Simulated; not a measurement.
# TiH2: further runs on a relaxed guess, part 3 of 4

The task, for TiH2: compute bands, density of states and charges, tighten the relaxation, test it by its phonons and repeat the electronic structure at other levels of theory.

DFT PBE, scalar-relativistic, plane waves, PAW. The steps go on from the part before.

### Step 5. Variant: chi_scale 0.3, mixing.algorithm broyden, mixing.beta 0.1

File input.yaml:

```yaml
crystal:
  lattice:
    - [-1.6013245553, 1.6013245553, 2.1026528788]
    - [1.6013245553, -1.6013245553, 2.1026528788]
    - [1.6013245553, 1.6013245553, -2.1026528788]
  atoms:
    - { symbol: Ti, position: [0.0, 0.0, 0.0] }
    - { symbol: H, position: [0.75, 0.25, 0.5] }
    - { symbol: H, position: [0.25, 0.75, 0.5] }
basis:
  ecutwfc: 420
kpoints:
  mp_grid: { grid: [20, 20, 20] }
hamiltonian:
  xc: pbe
scf:
  occupations: { method: fermi_dirac, width: 0.15 }
  initial_density: { chi_scale: 0.3 }
  mixing: { algorithm: broyden, beta: 0.1 }
output:
  forces: true
  eigenvalues: true
  stress: true
relax:
  adjacent_minimum: "off"
  f_tol: 0.001
  max_steps: 60
  cell: { stress_tol: 0.01 }
```

The run is started by

```sh
dft run input.yaml --threads 1 --pin off --max-ram 2560MiB --backend cpu --events-out ev --progress --plain --runs-dir out
```

The log of the run, shortened:

```text
Warning: RAYON_NUM_THREADS=1 ignored (pool sized by the plan → 1); use --threads N
[...]
Pseudopotentials: kind: paw
Pseudopotential: Ti, paw, valence charge 12, recommended cutoff 420 eV (normal), Ti.paw
Pseudopotential: H, paw, valence charge 1, recommended cutoff 420 eV (normal), H.paw
Functional definition: PBE
[...]
Crystal: 3 atoms, lattice volume = 21.567 Å³
[...]
  cell:  # Å, volume = 21.6933 Å³
    - [-1.5652722072313332, 1.5652722072313332, 2.2135338550356662]
    - [1.5652722072313332, -1.5652722072313332, 2.2135338550356662]
    - [1.5652722072313332, 1.5652722072313332, -2.2135338550356662]
  atoms:
    - { symbol: Ti, position: [-1.7175281443780224e-34, 1.0386835438019242e-34, -5.261858677434444e-35] }
    - { symbol: H, position: [0.7500000000000001, 0.24999999999999997, 0.5000000000000001] }
    - { symbol: H, position: [0.24999999999999997, 0.7500000000000001, 0.5000000000000001] }
```

It took 1.8 min on 1 thread of Intel Xeon Platinum 8259CL at 2.50GHz (Skylake/Cascade Lake), shared host; peak memory 0.5 GiB.

```
    run     ending  energy change  pressure (GPa)  gap (eV)  force (eV/Å)  cycles     time
 step 4  converged              0             0.0      0.00          0.00      38     92 s
variant  converged   0.0 meV/atom             0.0      0.00          0.00      59  1.8 min
```

Same state: the changed start and mixing leaves the energy within 0.5 meV/atom. Cost: 59 SCF cycles against 38.

### Step 6. Phonons at the zone centre

File input.yaml:

```yaml
crystal:
  lattice:
    - [-1.5653575921, 1.5653575921, 2.2133516493]
    - [1.5653575921, -1.5653575921, 2.2133516493]
    - [1.5653575921, 1.5653575921, -2.2133516493]
  atoms:
    - { symbol: Ti, position: [0.0, 0.0, 0.0] }
    - { symbol: H, position: [0.75, 0.25, 0.5] }
    - { symbol: H, position: [0.25, 0.75, 0.5] }
basis:
  ecutwfc: 420
kpoints:
  mp_grid: { grid: [20, 20, 20] }
hamiltonian:
  xc: pbe
scf:
  occupations: { method: fermi_dirac, width: 0.15 }
output:
  eigenvalues: true
phonons:
  method: dfpt
  eigenvectors: true
```

The run is started by

```sh
dft run input.yaml --threads 1 --pin off --max-ram 2560MiB --backend cpu --events-out ev --progress --plain --runs-dir out
```

The log of the run:

```text
Warning: RAYON_NUM_THREADS=1 ignored (pool sized by the plan → 1); use --threads N
zone centre: on kpoints.mp_grid the ground state, and the responses unless they are solved on pairs of k-points, stand on 1166 of the mesh's 8000 k-points, reduced under 4 symmetry operations, with k and −k counted as one. Each operation leaves every solved displacement unchanged or reverses it
[... 9 set-up lines as earlier in the session ...]
Crystal: 3 atoms, lattice volume = 21.694 Å³
Basis set: ecut = 420 eV, 411 PW (Γ), exchange–correlation on 48×48×48 points (8 copies of the dense FFT grid, shifted against one another)
Bands: 11, of which v1, the nominal top of the filled ones, is band 7 counted from 1 (6 counted from 0)
[... 1 set-up line as earlier in the session ...]
k-points: 1166 of 8000 (irreducible under 4 space group operations, time reversal used)
[... 8 set-up lines as earlier in the session ...]
SCF iter   1: F=—  HF=-2532.948252 eV  |F-HF|=—  |Δ(HF+E_count)|=         —  Δρ=4.49e-3  dr2=2.27e-3  ethr=1.77e-3  ⟨swp⟩=4.7  Hψ=149436  notcnv=0
automatic band count: the SCF goes on with 15 bands, as 11 were too few: they end inside the smearing window of the response
preconditioner: auto → none  [metal: Δε(μ)=0.001 eV  Ē_g=11.439 eV  σ=0.150 eV  W_gap=0.00  n_scr=8 (ndim 8)  ℏωp=19.5 eV  f_vac=0.000  D(μ)=1.50/eV (n_scr^D=14)  sad-step TF]
SCF iter   2: F=—  HF=-2532.948283 eV  |F-HF|=—  |Δ(HF+E_count)|=   3.03e-5  Δρ=2.80e-3  dr2=1.03e-3  ethr=1.62e-5  ⟨swp⟩=1.0  Hψ=26818  notcnv=0
SCF iter   3: F=—  HF=-2532.948280 eV  |F-HF|=—  |Δ(HF+E_count)|=   2.82e-6  Δρ=2.27e-4  dr2=7.80e-6  ethr=7.33e-6  ⟨swp⟩=1.7  Hψ=17906  notcnv=0
SCF iter   4: F=—  HF=-2532.948281 eV  |F-HF|=—  |Δ(HF+E_count)|=   9.73e-7  Δρ=4.51e-5  dr2=3.38e-7  ethr=5.57e-8  ⟨swp⟩=2.4  Hψ=21492  notcnv=0
SCF iter   5: F=—  HF=-2532.948281 eV  |F-HF|=—  |Δ(HF+E_count)|=   5.44e-7  Δρ=5.61e-6  dr2=3.42e-9  ethr=2.41e-9  ⟨swp⟩=2.9  Hψ=25466  notcnv=0
SCF iter   6: F=—  HF=-2532.948281 eV  |F-HF|=—  |Δ(HF+E_count)|=  3.87e-10  Δρ=6.56e-7  dr2=1.65e-11  ethr=2.44e-11  ⟨swp⟩=2.7  Hψ=26743  notcnv=0
SCF iter   7: F=-2532.948281 eV  HF=-2532.948281 eV  |F-HF|=9.09e-13  |Δ(HF+E_count)|=  6.78e-11  Δρ=6.46e-8  dr2=3.90e-13  ethr=1.00e-12  ⟨swp⟩=6.5  Hψ=61099  notcnv=0
SCF 1 converged in 7 iterations: F = -2532.948281 eV  dr2 = 3.90e-13
DFPT response loops at Γ: preconditioner auto → Kerker (q_TF=auto, 2.536 Å⁻¹) (partly filled bands, converged f_vac=0.000); β = 1.00, the filter's whole step (`scf.mixing.beta` (0.50) is not read by the response loops under this deck's `scf.mixing.preconditioner`; to damp them name `kerker` or `kerker_dos`, under which they read `scf.mixing.beta`, and type it under 1.00, their step now; both keys bind the ground state too); Broyden in place of MSR1
SCF converged after 7 iterations
Free energy (F): -2532.948281 eV
Harris-Foulkes:  -2532.948281 eV  (|F-HF|=9.09e-13)
Internal energy: -2532.842150 eV  (E = F + TS)
E sigma→0 (E₀):  -2532.895216 eV
Entropy (-TS):   -0.106131 eV (-35.377 meV/atom)
Fermi energy:    11.957624 eV
--- Per-component energies (eV) ---
  E_band       = -174.117174
  E_kinetic    = 302.472634
  E_local      = -883.113699  (includes V_loc(G=0)·N_el)
  E_nonlocal   = 10.506458
  E_hartree    = 357.851910
  E_xc         = -117.193566
  E_vxc        = -147.622843  (∫ρ·V_xc dr)
  E_paw        = -1048.619774  (= ΣΔE_a)
  E_vpaw       = -172.061450  (= ΣTr[D̂ρ^β])
  E_aug_tail   = -0.002091  (compensation charges beyond the density's cutoff)
  E_ewald      = -1154.744022
  E_smearing   = -0.106131  (= −TS)
  E_closure    = 0.000000  (closes the sum)
  Σ components = -2532.948281   (vs F -2532.948281, Δ=0.00e0)
--- Band table (eV; the first three rows and the last of 1166) ---
  k-point 0: bands = ["-45.2513", "-21.3339", "-21.3339", "-21.3338", "1.4334", "11.7098", "11.7098", "11.7108", "12.4392", "13.4690", "13.4704", "26.1350", "27.9122", "27.9122", "27.9157"]
  k-point 1: bands = ["-45.2495", "-21.3440", "-21.3371", "-21.3370", "1.5162", "10.9507", "11.7488", "11.7497", "13.2489", "13.4027", "13.4901", "25.4055", "27.6327", "27.6357", "28.7308"]
  k-point 2: bands = ["-45.2441", "-21.3731", "-21.3465", "-21.3464", "1.7616", "9.9877", "11.8654", "11.8662", "13.2005", "13.5488", "14.3568", "24.3317", "26.8715", "26.8739", "29.9543"]
  k-point 1165: bands = ["-45.1756", "-21.7189", "-21.4650", "-21.4650", "6.0116", "6.7294", "8.9760", "14.3555", "14.3856", "14.3856", "19.0764", "19.5834", "19.5834", "19.8054", "26.8076"]
--- Phonons (Γ-DFPT): 4 representative perturbations + reference, on 1166 of 8000 k-points (Σ response iterations 14) ---
  k mesh reduced under 4 symmetry operations, with k and −k counted as one. Each operation leaves every solved displacement unchanged or reverses it
  ASR residual: 2.756e-3 → 0.000e0 eV/Å²; symmetrization residual: 4.725e-7 eV/Å²
  ASR residual per site (eV/Å²): 2.76e-3 8.73e-6 8.73e-6
  Γ frequencies (cm⁻¹): 0.00 0.00 0.00 1100.53 1100.53 1100.64 1286.15 1286.15 1286.30
  non-analytic LO–TO correction: not included (Born effective charges unavailable; polar crystals: no LO–TO splitting at Γ)
```

Wall time 2.4 min (1 thread of Intel Xeon Platinum 8259CL at 2.50GHz (Skylake/Cascade Lake), shared host); peak memory 1.3 GiB.

Optical levels at the zone centre, without the three acoustic modes (i: imaginary):

```
cm⁻¹  modes
1101      2
1101      1
1286      2
1286      1
```

Displacements in the lowest optical mode (1101 cm⁻¹), eigenvector over the root of the mass, scaled so that the longest move is 1. It is one member of a degenerate level, so its direction within the level is arbitrary.

```
atom     x      y     z
 Ti1  0.00  -0.04  0.00
  H2  0.00   1.00  0.00
  H3  0.00   1.00  0.00
```

Displacements in the highest mode (1286 cm⁻¹), eigenvector over the root of the mass, scaled so that the longest move is 1.

```
atom     x     y      z
 Ti1  0.00  0.00   0.00
  H2  0.00  0.00  -1.00
  H3  0.00  0.00   1.00
```

### Step 7. Level of theory: r2SCAN

File input.yaml:

```yaml
crystal:
  lattice:
    - [-1.6013245553, 1.6013245553, 2.1026528788]
    - [1.6013245553, -1.6013245553, 2.1026528788]
    - [1.6013245553, 1.6013245553, -2.1026528788]
  atoms:
    - { symbol: Ti, position: [0.0, 0.0, 0.0] }
    - { symbol: H, position: [0.75, 0.25, 0.5] }
    - { symbol: H, position: [0.25, 0.75, 0.5] }
basis:
  ecutwfc: 500
kpoints:
  mp_grid: { grid: [20, 20, 20] }
  band_path:
    path:
      - [[0.0, 0.0, 0.0], [0.0, 0.0, 0.5], [0.25, 0.25, 0.25], [0.0, 0.5, 0.0], [0.0, 0.0, 0.0], [0.5, 0.5, -0.5], [0.39499852, 0.60500148, -0.39499852]]
      - [[-0.39499852, 0.39499852, 0.39499852], [0.0, 0.0, 0.0]]
      - [[0.0, 0.0, 0.5], [-0.28999704, 0.28999704, 0.5]]
      - [[0.5, 0.5, -0.28999704], [0.5, 0.5, -0.5]]
    npoints: 14
hamiltonian:
  xc: r2scan
scf:
  occupations: { method: gaussian, width: 0.1 }
  n_extra_bands: 7
output:
  forces: true
  stress: true
  eigenvalues: true
  populations: true
  dos: { projected: true, de: 0.02, nscf_kmesh: { grid: [24, 24, 24] } }
  bader: true
  write_density: true
  write_potential: true
  elf: true
  volumetric_format: npy
```

The run is started by

```sh
dft run input.yaml --threads 1 --pin off --max-ram 2560MiB --backend cpu --events-out ev --progress --plain --runs-dir out
```

The log of the run, shortened:

```text
Warning: RAYON_NUM_THREADS=1 ignored (pool sized by the plan → 1); use --threads N
scf.n_extra_bands = 7 over 7 filled bands (N_el = 14.0): the run solves 14 bands
[...]
[... 1 set-up line as earlier in the session ...]
Pseudopotential: Ti, paw, valence charge 12, recommended cutoff 500 eV (meta_gga), Ti.paw
Pseudopotential: H, paw, valence charge 1, recommended cutoff 500 eV (meta_gga), H.paw
Functional definition: r2SCAN
[...]
Crystal: 3 atoms, lattice volume = 21.567 Å³
[...]
--- Löwdin populations: 3 sites ---
  site symbol       q [e]
     0     Ti     11.4391
     1      H      1.2377
     2      H      1.2377
  spilling = 0.006106 (of n_electrons = 14.000000)
--- Bader charges: 3 sites ---
  site symbol  charge [e]  shift [e]
     0     Ti      1.4938     0.0009
     1      H     -0.7469     0.0004
     2      H     -0.7469     0.0004
  estimated error of the sums over rays = 4.8e-4 e
```

Run time: 63 s. Hardware: 1 thread of Intel Xeon Platinum 8259CL at 2.50GHz (Skylake/Cascade Lake), shared host; peak memory 0.62 GiB.

Per atom:

```
atom  Löwdin electrons  Bader charge (e)  Bader volume (Å³)
 Ti1             11.44             +1.49                9.8
  H2              1.24             -0.75                5.9
  H3              1.24             -0.75                5.9
```

bands.tsv at the labelled points (eV, zero at the Fermi level; the bands nearest the Fermi level):

```tsv
point	band 5	band 6	band 7	band 8	band 9	band 10	band 11
Γ	-11.29	-0.40	-0.40	0.10	0.24	1.21	1.82
X	-6.17	-6.13	-3.25	2.37	2.43	2.68	7.04
P	-6.20	-6.20	-2.19	1.27	2.37	4.13	4.13
N	-7.84	-5.72	-0.48	0.19	2.28	2.46	5.01
Γ	-11.29	-0.40	-0.40	0.10	0.24	1.21	1.82
M	-6.83	-5.07	-3.09	2.38	2.51	2.51	7.25
S	-6.80	-5.28	-2.57	1.62	2.21	3.40	4.52
S0	-6.80	-5.28	-2.57	1.62	2.21	3.40	4.52
Γ	-11.29	-0.40	-0.40	0.10	0.24	1.21	1.82
X	-6.17	-6.13	-3.25	2.37	2.43	2.68	7.04
R	-6.61	-5.53	-2.32	0.98	2.58	3.69	4.40
G	-6.61	-5.53	-2.32	0.98	2.58	3.69	4.40
M	-6.83	-5.07	-3.09	2.38	2.51	2.51	7.25
```

Counts of states by energy window (eV from the Fermi level), total and by projection:

```csv
from,to,total,Ti 3d,H 1s
-8,-7,0.66,0.15,0.38
-7,-6,1.00,0.33,0.61
-6,-5,1.21,0.42,0.75
-5,-4,0.26,0.13,0.13
-4,-3,0.11,0.07,0.05
-3,-2,0.43,0.37,0.02
-2,-1,0.72,0.66,0.01
-1,0,0.88,0.85,0.00
0,1,1.50,1.47,0.01
1,2,1.85,1.79,0.02
2,3,2.13,2.01,0.07
3,4,0.62,0.43,0.13
4,5,0.67,0.35,0.20
5,6,1.00,0.48,0.37
```

Below -8 eV lie 9 or so more states.

The maps below are laid out on this run's own conventional cell (a, b, c = 3.203, 3.203, 4.205 Å).

Density in a lattice plane of the grid's cell (edges 3.20 and 4.21 Å, at 0.000 of the third edge), which holds Ti and H.

Ten even steps from '0' (0.10 e/Å³) to '9' (10.13 e/Å³):
```
986310000000001368
654200000000000245
321000000000000012
000000001110000000
000000001110000000
000000000100000000
000000000000000000
000000000000000000
000000000000000000
000000000000000000
000000000000000000
000000000000000000
000000000000000000
000000000100000000
000000001110000000
000000001110000000
321000000000000012
654200000000000245
986310000000001368
997410000000001479
```
Columns run along the first of these edges and rows up along the second, over one cell in 18 and 20 even steps from the bottom left corner. Atoms in the plane (fractional): Ti at (0.00, 0.00), H at (0.50, 0.75), H at (0.50, 0.25).

ELF in the same plane.

Values, 12 rows by 10 columns:
```
0.41 0.57 0.46 0.11 0.39 0.65 0.39 0.11 0.46 0.58
0.55 0.43 0.18 0.36 0.88 0.98 0.88 0.36 0.18 0.43
0.13 0.11 0.20 0.71 0.98 1.00 0.98 0.71 0.20 0.11
0.15 0.18 0.34 0.70 0.93 0.98 0.93 0.70 0.34 0.18
0.30 0.30 0.32 0.42 0.57 0.65 0.57 0.42 0.32 0.30
0.35 0.33 0.29 0.25 0.22 0.21 0.22 0.25 0.29 0.33
0.30 0.30 0.32 0.42 0.57 0.65 0.57 0.42 0.32 0.30
0.15 0.18 0.34 0.70 0.93 0.98 0.93 0.70 0.34 0.18
0.13 0.11 0.20 0.71 0.98 1.00 0.98 0.71 0.20 0.11
0.55 0.43 0.18 0.36 0.88 0.98 0.88 0.36 0.18 0.43
0.41 0.58 0.46 0.11 0.39 0.65 0.39 0.11 0.46 0.57
0.00 0.33 0.55 0.13 0.11 0.21 0.11 0.13 0.55 0.33
```
Columns run along the first of these edges and rows up along the second, over one cell in 10 and 12 even steps from the bottom left corner. Atoms in the plane (fractional): Ti at (0.00, 0.00), H at (0.50, 0.75), H at (0.50, 0.25).

Both are smooth fields of the valence electrons: close to the nuclei they are not physical.

Outside the cores ELF peaks at 1.00 at H.

(Continued in part 4 of 4.)
